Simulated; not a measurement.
An input for a plane-wave PAW code:

```yaml
crystal:
  lattice:
    - [4.3669403852, 0.0, 0.0]
    - [0.0, 4.3669403852, 0.0]
    - [0.0, 0.0, 5.4368510134]
  atoms:
    - { symbol: Th, position: [0.0, 0.5, 0.0] }
    - { symbol: Th, position: [0.5, 0.0, 0.5] }
    - { symbol: "N", position: [0.0, 0.0, 0.25] }
    - { symbol: "N", position: [0.0, 0.0, 0.75] }
basis:
  ecutwfc: 420
  ecutrho_ratio: 4
kpoints:
  mp_grid: { grid: [4, 4, 4] }
hamiltonian:
  xc: lda
scf:
  occupations: { method: gaussian, width: 0.05 }
output:
  forces: true
  stress: true
  eigenvalues: true
```

Launched as:
```sh
dft run input.yaml --threads 4 --pin off --max-ram 4096MiB --backend cpu --events-out ev --progress --plain --runs-dir out
```

This is a trial structure; measured cells of the compound in the Crystallography Open Database are in space group Fm-3m (rock salt).

Question: What will the run give?

Answer: Pressure -19.9 GPa, gap on the mesh zero (metallic) (LDA, scalar-relativistic).

Question: About how long does the run take on 4 threads of Arm Neoverse N1 (shared host), and how much memory does it need?

Answer: About 1.4 s, with a peak of 0.39 GiB.

Output, machine lines left out:

```
Pseudopotentials: kind: paw
Pseudopotential: Th, paw, valence charge 12, recommended cutoff 420 eV (normal), Th.paw
Pseudopotential: N, paw, valence charge 5, recommended cutoff 420 eV (normal), N.paw
Crystal: 4 atoms, lattice volume = 103.682 Å³
Basis set: ecut = 420 eV, 2051 PW (Γ)
Bands: 21, of which v1, the nominal top of the filled ones, is band 17 counted from 1 (16 counted from 0)
Symmetry: 16 space group operations
Space group: P42/mmc (ITA 131), of the structure as read, at distance tolerance 4.7e-5 Å
k-points: 18 of 64
Initial density: superposition of atomic densities (neutral atoms: chi_scale 0, normalization atom), corrected by the library's trained network
Initial wavefunctions: pseudopotential atomic-orbital guess
Functional: x = slater, c = lda
```

SCF trace (energy estimate counted from the last row):
```tsv
iteration	ΔE (eV)	density residual (eV)
1	-0.009	4.75e-2
2	-8.5e-04	9.44e-3
3	-1.0e-06	1.93e-3
4	9.0e-06	2.02e-4
5	2.0e-06	6.32e-6
6	0.000	3.91e-7
7	0.000	5.18e-8
```

```
SCF 1 converged in 7 iterations: F = -26494.754938 eV  dr2 = 5.18e-8
SCF converged after 7 iterations
Free energy (F): -26494.754938 eV
E sigma→0 (E₀):  -26494.752085 eV
Entropy (-TS):   -0.005707 eV (-1.427 meV/atom)
Fermi energy:    9.835668 eV
--- Per-component energies (eV) ---
  E_band       = -110.716197
  E_kinetic    = 690.277529
  E_local      = -1433.861863  (includes V_loc(G=0)·N_el)
  E_nonlocal   = 416.487090
  E_hartree    = 425.752235
  E_xc         = -883.230425
  E_vxc        = -498.925661  (∫ρ·V_xc dr)
  E_paw        = -23614.450647  (= ΣΔE_a)
  E_vpaw       = -136.192782  (= ΣTr[D̂ρ^β])
  E_aug_tail   = 0.000167  (compensation charges beyond the density's cutoff)
  E_ewald      = -2096.365162
  E_core_change = 0.641846  (= ΣΔE_core)
  E_smearing   = -0.005707  (= −TS)
--- Forces (eV/Å), atoms counted from 1 ---
  atom   1  Th     0.00000000     0.00000000     0.00000000
  atom   2  Th     0.00000000     0.00000000     0.00000000
  atom   3  N      0.00000000     0.00000000     0.00000000
  atom   4  N      0.00000000     0.00000000     0.00000000
--- Stress (GPa, compression-positive) ---
      -26.296026       0.000000       0.000000
        0.000000     -26.296026       0.000000
        0.000000       0.000000      -7.124151
  P = ⅓ Tr σ = -19.9054 GPa (-199.054 kbar)
--- Band table (eV; the first three rows and the last of 18) ---
  k-point 0: bands = ["-29.7945", "-29.7401", "-8.2102", "-7.6568", "-7.6568", "-7.2995", "-7.2587", "-7.2587", "-3.3973", "-1.2037", "5.2887", "6.7410", "6.7410", "7.0907", "8.3320", "8.3320", "9.6223", "9.8091", "11.3592", "11.7116", "11.7116"]
  k-point 1: bands = ["-29.7865", "-29.7481", "-8.1119", "-7.6126", "-7.6126", "-7.4816", "-7.3059", "-7.3059", "-3.0759", "-1.5585", "5.8755", "6.6699", "6.6699", "7.4947", "8.4956", "8.4956", "9.0345", "9.5692", "11.2146", "11.6292", "11.6292"]
  k-point 2: bands = ["-29.7673", "-29.7673", "-7.8357", "-7.8357", "-7.5469", "-7.5469", "-7.3747", "-7.3747", "-2.3326", "-2.3326", "6.6099", "6.6099", "7.2977", "7.2977", "8.6493", "8.6493", "8.6649", "8.6649", "11.5353", "11.5353", "11.5911"]
  k-point 17: bands = ["-29.7542", "-29.7542", "-8.0674", "-8.0674", "-7.7268", "-7.7268", "-7.6173", "-7.6173", "-1.5500", "-1.5500", "7.0563", "7.0563", "7.2645", "7.2645", "8.4683", "8.4683", "10.0528", "10.0528", "11.1111", "11.1111", "11.8119"]
```

These numbers lack spin–orbit coupling. The k-mesh is coarse, so small energy differences aren't converged.
